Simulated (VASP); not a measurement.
# PbSe: G0W0 on PBE

PbSe, Fm-3m (no. 225), 2 atoms in the cell. PBE, GW; PAW potentials Pb_d_GW, Se_GW (PBE set).

GW scheme: G0W0; Iterations: 1; Orbital cutoff (eV): 250; Response cutoff (eV): 200; Empty bands, in units of the plane waves under the response cutoff: 0.8; Frequency points: 144.

## Input

INCAR.step1:
```
PREC     = Accurate       # precision mode
ENCUT    = 250            # plane-wave cutoff, eV
ISMEAR   = 0              # smearing method
SIGMA    = 0.05           # smearing width, eV
LASPH    = True           # aspherical terms in the spheres
LREAL    = False          # projectors in reciprocal space
GGA      = PE             # functional
ALGO     = Normal         # electronic algorithm
EDIFF    = 1E-8           # SCF threshold, eV
NELM     = 150            # most SCF steps
LWAVE    = True           # write WAVECAR
LCHARG   = False          # write CHGCAR
```

INCAR.step2, as INCAR.step1 but for:
```
- ALGO = Normal
- NELM = 150
+ ALGO = Exact
+ NELM = 1
+ ISTART = 1
+ NBANDS = 304
+ LOPTICS = True
```

INCAR.step3, as INCAR.step2 but for:
```
- ALGO = Exact
- NELM = 1
- EDIFF = 1E-8
- LWAVE = True
- LOPTICS = True
+ ALGO = EVGW0
+ NBANDSGW = 15
+ ENCUTGW = 200
+ NOMEGA = 144
+ PRECFOCK = Fast
+ LWAVE = False
+ NELMGW = 1
+ OMEGAMAX = 30
```

KPOINTS:
```
Automatic mesh
0
Gamma
  4 4 4
  0 0 0
```

POSCAR:
```
PbSe
1.0
    0.0000000000      3.0606500000      3.0606500000
    3.0606500000      0.0000000000      3.0606500000
    3.0606500000      3.0606500000      0.0000000000
Pb Se
1 1
Direct
    0.0000000000      0.0000000000      0.0000000000
    0.5000000000      0.5000000000      0.5000000000
```

Commands (each step's output is kept before the next begins):
```
cat potpaw_PBE.64/Pb_d_GW/POTCAR potpaw_PBE.64/Se_GW/POTCAR > POTCAR
cp INCAR.step1 INCAR
mpirun -np 4 vasp_std > vasp.out
cp INCAR.step2 INCAR
mpirun -np 4 vasp_std > vasp.out
cp INCAR.step3 INCAR
mpirun -np 4 vasp_std > vasp.out
```

## Result

- Quasiparticle gap on the mesh (eV): 0.64
- Gap of the starting point on the mesh (eV): 0.28
- Quasiparticle gap at the zone centre (eV): 6.61
- Starting gap at the zone centre (eV): 6.58
- Correction of the gap between the band edges on the mesh (eV): 0.36
- Shift of the valence top (eV): -0.80
- Shift of the conduction bottom (eV): -0.45
- Z of the valence top at the zone centre: 0.71

Levels near the gap:

| k point | band | start (eV) | quasiparticle (eV) |
|---|---|---|---|
| 0 0 0 | 8 | -3.11 | -4.12 |
| 0 0 0 | 9 | 1.32 | 0.74 |
| 0 0 0 | 10 | 1.32 | 0.74 |
| 0 0 0 | 11 | 1.32 | 0.74 |
| 0 0 0 | 12 | 7.91 | 7.34 |
| 0 0 0 | 13 | 7.91 | 7.34 |
| 0 0 0 | 14 | 7.91 | 7.34 |
| 0 0 0 | 15 | 9.73 | 9.07 |
| 0.5 0 0 | 8 | -5.61 | -6.65 |
| 0.5 0 0 | 9 | 1.73 | 1.05 |
| 0.5 0 0 | 10 | 1.73 | 1.05 |
| 0.5 0 0 | 11 | 3.20 | 2.40 |
| 0.5 0 0 | 12 | 3.49 | 3.04 |
| 0.5 0 0 | 13 | 4.89 | 4.33 |
| 0.5 0 0 | 14 | 4.89 | 4.33 |
| 0.5 0 0 | 15 | 11.75 | 11.26 |

Limits: spin-orbit coupling is left out, which can change the gap by several tenths of an eV or more with Pb.

VASP 6.6.1 took 131 s on 4 cores (AMD EPYC 9R45 (Zen 5)), a shared host.
